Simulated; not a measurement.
CoRu, all-electron reference calculation

Cell: artificial CoRu built from the CsCl structure and then distorted.

PBE, LAPW, all electrons, scalar-relativistic, point nucleus. Brillouin zone: 3×3×3 Γ-centred, Fermi–Dirac smearing of 0.15 eV; a denser mesh would shift the values. In metals such a mesh can move stress, forces and moments by their own size. Spin-restricted. With Co in the cell, a run with spin could end lower. Atoms are numbered as listed.

```
CELL_PARAMETERS angstrom
2.99289 0.01805 0.03122
0.01805 2.98909 0.14023
0.03122 0.14023 2.89658
ATOMIC_POSITIONS crystal
Ru 0.09044 0.53916 0.97031
Co 0.66548 0.09677 0.39218
```

What forces and pressure does this calculation give?


| atom | Fx (eV/Å) | Fy (eV/Å) | Fz (eV/Å) |
| --- | --- | --- | --- |
| Ru1 | 0.959 | 1.152 | -1.453 |
| Co2 | -0.959 | -1.152 | 1.453 |

Stress (GPa; xx, yy, zz, yz, xz, xy; compression positive): 6.35, 4.62, 3.45, -15.48, -9.11, 4.95.

```yaml
All-electron_free_energy_E_−_TS_its_zero_hangs_on_the_relativistic_scheme_and_nucleus: -161213.728 eV
Pressure: 4.81 GPa
Largest_force: 2.088 eV/Å
```

Now r2SCAN by all-electron PAW datasets generated for the cell without frozen cores, scalar-relativistic, point nucleus at the same geometry. How do the results move?

Compared with PBE, the pressure decreases by 7.21 GPa to -2.40 GPa, and the forces move by 0.331 eV/Å (r.m.s. over the atoms).

Forces in eV/Å:
```
Ru1   0.751  0.984 -1.258
Co2  -0.751 -0.984  1.258
```

Repeat with LDA (PW92) by all-electron full-potential LAPW, scalar-relativistic, point nucleus.

Relative to PBE, the pressure goes down by 15.74 GPa to -10.93 GPa, and the forces move by 0.433 eV/Å (r.m.s. over the atoms).

| atom | Fx (eV/Å) | Fy (eV/Å) | Fz (eV/Å) |
| --- | --- | --- | --- |
| Ru1 | 0.697 | 0.923 | -1.195 |
| Co2 | -0.697 | -0.923 | 1.195 |

The same cell and mesh under PBE (spin-polarised): what changes? Collinear spin, started from moments of 4, 3 μB in the order of the atoms; one start, so the state needn't be the lowest.

Relative to PBE without spin, the pressure increases by 5.34 GPa to 10.15 GPa, and the forces move by 0.928 eV/Å (r.m.s. over the atoms). The free energy falls by 36.4 meV an atom. The total moment is 2.21 μB and the absolute moment is 2.25 μB.

Forces (eV/Å): Ru1 (1.627, 1.609, -1.908); Co2 (-1.627, -1.609, 1.908).
